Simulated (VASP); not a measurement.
# BaO in VASP: work function with LDA

Aim: the work function of BaO with LDA.

Everything below comes from runs of VASP 6.6.1. Logs are shortened: lines on timing, memory, paths and dates and some standing lists are left out, and cuts for length are marked.

### 1 Starting point

The cell holds a slab with vacuum, 12 atoms: a = 3.874 Å, b = 3.874 Å, c = 27.695 Å, α = 90.00°, β = 90.00°, γ = 90.00°.

The cell was built by a generator and needn't be a form met in nature.

### 2 Work function, LDA

Input file INCAR:

```
  ALGO = Normal
  DIPOL = 0.5 0.5 0.500
  EDIFF = 1E-6
  ENCUT = 520
  GGA = CA
  IDIPOL = 3
  ISIF = 2
  ISMEAR = 0
  KPAR = 4
  LASPH = True
  LCHARG = True
  LDIPOL = True
  LREAL = False
  LVACPOTAV = True
  LVHAR = True
  LWAVE = False
  NELM = 80
  PREC = Accurate
  SIGMA = 0.03
```

Input file KPOINTS:

```
k-points
0
Gamma
  7 7 1
```

Input file POSCAR:

```
BaO                                     
1.0
    3.8736157700      0.0000000000      0.0000000000
    0.0000000000      3.8736157700      0.0000000000
    0.0000000000      0.0000000000     27.6953000000
  Ba              O             
     6     6
Direct
     0.0000000000000000    0.0000000000000000    0.2530471414814777
     0.5000000000000000    0.5000000000000000    0.3512269309491228
     0.0000000000000000    0.0000000000000000    0.4504353108757703
     0.5000000000000000    0.5000000000000000    0.5495646891242296
     0.0000000000000000    0.0000000000000000    0.6487730690508774
     0.5000000000000000    0.5000000000000000    0.7469528585185220
     0.5000000000000000    0.5000000000000000    0.2588586775901966
     0.0000000000000000    0.0000000000000000    0.3469988182411637
     0.5000000000000000    0.5000000000000000    0.4532908454953528
     0.0000000000000000    0.0000000000000000    0.5467091545046474
     0.5000000000000000    0.5000000000000000    0.6530011817588359
     0.0000000000000000    0.0000000000000000    0.7411413224098035
```

Potentials or basis: VASP PAW LDA potentials, release 64 (Ba_sv, O).

Started as:

```console
cat potpaw_LDA.64/Ba_sv/POTCAR potpaw_LDA.64/O/POTCAR > POTCAR
mpirun -np 4 vasp_std > vasp.out
```

OUTCAR:

```text
EDIFF = 1E-6
   ENCUT = 520
   GGA = CA
   ISIF = 2
   ISMEAR = 0
   LASPH = True
   LREAL = False
   NELM = 80
   PREC = Accurate

 ion  position               nearest neighbor table
   1  0.000  0.000  0.253-   8 2.60   7 2.74   7 2.74   7 2.74   7 2.74   2 3.86   2 3.86   2 3.86
                             2 3.86
   2  0.500  0.500  0.351-   7 2.56   8 2.74   8 2.74   8 2.74   8 2.74   9 2.83   1 3.86   1 3.86
                             1 3.86   1 3.86   3 3.88   3 3.88   3 3.88   3 3.88
   3  0.000  0.000  0.450-  10 2.67   9 2.74   9 2.74   9 2.74   9 2.74   8 2.86   4 3.88   4 3.88
                             4 3.88   4 3.88   2 3.88   2 3.88   2 3.88   2 3.88
   4  0.500  0.500  0.550-   9 2.67  10 2.74  10 2.74  10 2.74  10 2.74  11 2.86   3 3.88   3 3.88
                             3 3.88   3 3.88   5 3.88   5 3.88   5 3.88   5 3.88
   5  0.000  0.000  0.649-  12 2.56  11 2.74  11 2.74  11 2.74  11 2.74  10 2.83   6 3.86   6 3.86
                             6 3.86   6 3.86   4 3.88   4 3.88   4 3.88   4 3.88
   6  0.500  0.500  0.747-  11 2.60  12 2.74  12 2.74  12 2.74  12 2.74   5 3.86   5 3.86   5 3.86
                             5 3.86
   7  0.500  0.500  0.259-   2 2.56   1 2.74   1 2.74   1 2.74   1 2.74
   8  0.000  0.000  0.347-   1 2.60   2 2.74   2 2.74   2 2.74   2 2.74   3 2.86
   9  0.500  0.500  0.453-   4 2.67   3 2.74   3 2.74   3 2.74   3 2.74   2 2.83
  10  0.000  0.000  0.547-   3 2.67   4 2.74   4 2.74   4 2.74   4 2.74   5 2.83
  11  0.500  0.500  0.653-   6 2.60   5 2.74   5 2.74   5 2.74   5 2.74   4 2.86
  12  0.000  0.000  0.741-   5 2.56   6 2.74   6 2.74   6 2.74   6 2.74

  LATTYP: Found a simple tetragonal cell.
 ALAT       =     3.8736157700
 C/A-ratio  =     7.1497282241

  Lattice vectors:

 A1 = (   3.8736157700,   0.0000000000,   0.0000000000)
 A2 = (   0.0000000000,   3.8736157700,   0.0000000000)
 A3 = (   0.0000000000,   0.0000000000,  27.6953000000)

Analysis of symmetry for initial positions (statically):
=====================================================================
 Subroutine PRICEL returns:
 Original cell was already a primitive cell.

 Routine SETGRP: Setting up the symmetry group for a
 simple tetragonal supercell.

 Subroutine GETGRP returns: Found 16 space group operations
 (whereof  8 operations were pure point group operations)
 out of a pool of 16 trial point group operations.

The static configuration has the point symmetry C_4v.
 The point group associated with its full space group is D_4h.

Analysis of symmetry for dynamics (positions and initial velocities):
=====================================================================
 Subroutine PRICEL returns:
 Original cell was already a primitive cell.

 Routine SETGRP: Setting up the symmetry group for a
 simple tetragonal supercell.

 Subroutine GETGRP returns: Found 16 space group operations
 (whereof  8 operations were pure point group operations)
 out of a pool of 16 trial point group operations.

The dynamic configuration has the point symmetry C_4v.
 The point group associated with its full space group is D_4h.

 Subroutine INISYM returns: Found 16 space group operations
 (whereof  8 operations are pure point group operations),
 and found     1 'primitive' translations

----------------------------------------------------------------------------------------

                                     Primitive cell

  volume of cell :     415.5652

  direct lattice vectors                    reciprocal lattice vectors
     3.873615770  0.000000000  0.000000000     0.258156735  0.000000000  0.000000000
     0.000000000  3.873615770  0.000000000     0.000000000  0.258156735  0.000000000
     0.000000000  0.000000000 27.695300000     0.000000000  0.000000000  0.036107210

  length of vectors
     3.873615770  3.873615770 27.695300000     0.258156735  0.258156735  0.036107210

  position of ions in fractional coordinates (direct lattice)
     0.000000000  0.000000000  0.253047141
     0.500000000  0.500000000  0.351226931
     0.000000000  0.000000000  0.450435311
     0.500000000  0.500000000  0.549564689
     0.000000000  0.000000000  0.648773069
     0.500000000  0.500000000  0.746952859
     0.500000000  0.500000000  0.258858678
     0.000000000  0.000000000  0.346998818
     0.500000000  0.500000000  0.453290845
     0.000000000  0.000000000  0.546709155
     0.500000000  0.500000000  0.653001182
     0.000000000  0.000000000  0.741141322

[... 32 lines left out ...]

  Shift w.r.t. Gamma in fractional coordinates (k-lattice)
     0.000000000  0.000000000  0.000000000

 Subroutine IBZKPT returns following result:
 ===========================================

 Found     10 irreducible k-points:

 Following reciprocal coordinates:
            Coordinates               Weight
  0.000000  0.000000  0.000000      1.000000
  0.142857  0.000000  0.000000      4.000000
  0.285714  0.000000  0.000000      4.000000
  0.428571  0.000000  0.000000      4.000000
  0.142857  0.142857  0.000000      4.000000
  0.285714  0.142857  0.000000      8.000000
  0.428571  0.142857  0.000000      8.000000
  0.285714  0.285714  0.000000      4.000000
  0.428571  0.285714  0.000000      8.000000
  0.428571  0.428571  0.000000      4.000000
   k-points           NKPTS =     10   k-points in BZ     NKDIM =     10   number of bands    NBANDS=     57
   number of dos      NEDOS =    301   number of ions     NIONS =     12
   total plane-waves  NPLWV = 189000
   dimension x,y,z NGX =    30 NGY =   30 NGZ =  210
   dimension x,y,z NGXF=    60 NGYF=   60 NGZF=  420
   ions per type =               6   6
   NGX,Y,Z   is equivalent  to a cutoff of  12.88, 12.88, 12.61 a.u.
   NGXF,Y,Z  is equivalent  to a cutoff of  25.75, 25.75, 25.21 a.u.
 SYSTEM =  unknown system
   PREC   = accura    normal or accurate (medium, high low for compatibility)
   ISTART =      0    job   : 0-new  1-cont  2-samecut
   ICHARG =      2    charge: 1-file 2-atom 10-const
   ISPIN  =      1    spin polarized calculation?
   LNONCOLLINEAR =      F non collinear calculations
   LSORBIT =      F    spin-orbit coupling
   LASPH  =      T    aspherical Exc in radial PAW
   ENCUT  =  520.0 eV  38.22 Ry    6.18 a.u.   7.20  7.20 51.49*2*pi/ulx,y,z
   NELM   =     80;   NELMIN=  2; NELMDL= -5     # of ELM steps
   EDIFF  = 0.1E-05   stopping-criterion for ELM
   LREAL  =      F    real-space projection
   EDIFFG = 0.1E-04   stopping-criterion for IOM
   NSW    =      0    number of steps for IOM
   IBRION =     -1    ionic relax: 0-MD 1-quasi-New 2-CG
   NFREE  =      0    steps in history (QN), initial steepest desc. (CG)
   ISIF   =      2    stress and relaxation
   ISYM   =      2    0-nonsym 1-usesym 2-fastsym
   POTIM  = 0.5000    time-step for ionic-motion
   TEBEG  =    0.0;   TEEND  =   0.0 temperature during run
   PSTRESS=    0.0 pullay stress
   NELECT =      96.0000    total number of electrons
   NUPDOWN=      -1.0000    fix difference up-down
   EMIN   =  10.00;   EMAX   =-10.00  energy-range for DOS
   EFERMI =   0.00;   METHOD = LEGACY
   ISMEAR =     0;   SIGMA  =   0.03  broadening in eV -4-tet -1-fermi 0-gaus
   EFERMI_NEDOS =   21; number of points for ismear=-14 and -15
   IALGO  =     38    algorithm
   IMIX   =      4    mixing-type and parameters
     AMIX     =   0.40;   BMIX     =  1.00
     AMIX_MAG =   1.60;   BMIX_MAG =  1.00
  volume/ion in A,a.u.               =      34.63       233.70
  Fermi-wavevector in a.u.,A,eV,Ry     =   1.004505  1.898240 13.728696  1.009031
  Thomas-Fermi vector in A             =   2.137125
   LORBIT       =      0    0 simple, 1 ext, 2 COOP (PROOUT), +10 PAW based schemes
   GGA     = CA    functional components
   LHFCALC =     F    Hartree Fock is set to
   AEXX    =    0.0000 exact exchange contribution
   IVDW    =     0    specifies the selected vdW correction
   LEPSILON=     F    determine dielectric tensor
   LRPA    =     F    only Hartree local field effects (RPA)
 non-spin polarized calculation
 Gauss-broadening in eV      SIGMA  =   0.03
  energy-cutoff  :      520.00
  volume of cell :      415.57
 maximum number of plane-waves:     11220
 NGX is ok and might be reduce to    30
   NGX = 15   NGY = 15   NGZ =103

 number of electron      96.0000036 magnetization

 dipolmoment           0.000000      0.000000      0.000000 electrons x Angstroem

 Free energy of the ion-electron system (eV)
  ---------------------------------------------------
  ext. energy  EPLUGINS =         0.00000000
  ---------------------------------------------------
  free energy    TOTEN  =       -77.83813391 eV

  energy without entropy =      -77.83813391  energy(sigma->0) =      -77.83813391

 E-fermi :  -0.2320     XC(G=0):  -6.5561

 val. band max:       -0.4066900355   @ k =   0.4286   0.4286   0.0000
 cond. band min:       1.4778651327   @ k =   0.0000   0.0000   0.0000
 fundamental gap:      1.8845551682
 Fermi energy:        -0.2320072596

 k-point     1 :       0.0000    0.0000    0.0000
  band No.  band energies     occupation
      1     -26.1513      2.00000
      2     -26.1441      2.00000
      3     -26.0852      2.00000
      4     -25.9165      2.00000
      5     -25.6972      2.00000
      6     -25.6781      2.00000
[... 589 lines left out ...]
     56       4.3838      0.00000
     57       5.1662      0.00000

------------------------ aborting loop because EDIFF is reached ----------------------------------------

  FORCE on cell =-STRESS in cart. coord.  units (eV):
  Direction    XX          YY          ZZ          XY          YZ          ZX
  --------------------------------------------------------------------------------------
  -------------------------------------------------------------------------------------
  Total       -2.9417293     -2.9417293     -0.1925063      0.0000000      0.0000000      0.0000000
  in kB      -11.3415952    -11.3415952     -0.7421921      0.0000000      0.0000000      0.0000000
  external PRESSURE =      -7.8084608 kB  Pullay stress =       0.0000000 kB

 VOLUME and BASIS-vectors are now :
 -----------------------------------------------------------------------------
  energy-cutoff  :      520.00
  volume of cell :      415.57
      direct lattice vectors                 reciprocal lattice vectors
     3.873615770  0.000000000  0.000000000     0.258156735  0.000000000  0.000000000
     0.000000000  3.873615770  0.000000000     0.000000000  0.258156735  0.000000000
     0.000000000  0.000000000 27.695300000     0.000000000  0.000000000  0.036107210

 POSITION                                       TOTAL-FORCE (eV/Angst)
 -----------------------------------------------------------------------------------
      0.00000      0.00000      7.00822         0.000000      0.000000      0.001044
      1.93681      1.93681      9.72734         0.000000      0.000000     -0.004871
      0.00000      0.00000     12.47494         0.000000      0.000000     -0.003935
      1.93681      1.93681     15.22036         0.000000     -0.000000      0.003935
      0.00000      0.00000     17.96796         0.000000     -0.000000      0.004871
      1.93681      1.93681     20.68708         0.000000     -0.000000     -0.001044
      1.93681      1.93681      7.16917         0.000000      0.000000      0.003475
      0.00000      0.00000      9.61024         0.000000      0.000000      0.007259
      1.93681      1.93681     12.55403         0.000000     -0.000000     -0.001368
      0.00000      0.00000     15.14127         0.000000      0.000000      0.001368
      1.93681      1.93681     18.08506        -0.000000     -0.000000     -0.007259
      0.00000      0.00000     20.52613         0.000000     -0.000000     -0.003475
 -----------------------------------------------------------------------------------
    total drift:                                0.000000      0.000000      0.000000

  FREE ENERGIE OF THE ION-ELECTRON SYSTEM (eV)
  ---------------------------------------------------
  free  energy   TOTEN  =       -77.8381339108 eV

  energy  without entropy=      -77.8381339108  energy(sigma->0) =      -77.83813391

 vacuum level on the upper side and lower side of the slab         3.011         3.011
```

Run time: 3.5 min. Hardware: 4 MPI ranks of Intel Xeon Platinum 8259CL at 2.50GHz (Skylake/Cascade Lake), shared host; peak memory 0.47 GiB.

Results:

```yaml
Free_energy: -77.8381 eV
Largest_force: 0.007 eV/Å
Band_gap_on_the_k_mesh: 1.88 eV, indirect (least direct gap 1.97 eV)
Ionisation_potential_of_the_upper_face: 3.42 eV
```

Forces in eV/Å, atoms in the order of the input:
```
Ba   0.000  0.000  0.001
Ba   0.000  0.000 -0.005
Ba   0.000  0.000 -0.004
Ba   0.000  0.000  0.004
Ba   0.000  0.000  0.005
Ba   0.000  0.000 -0.001
O    0.000  0.000  0.003
O    0.000  0.000  0.007
O    0.000  0.000 -0.001
O    0.000  0.000  0.001
O    0.000  0.000 -0.007
O    0.000  0.000 -0.003
```

Caveat: spin-orbit coupling is left out, which moves the levels of the heavy elements. Expect the measured gap to be larger: semilocal functionals such as LDA lack the derivative discontinuity.
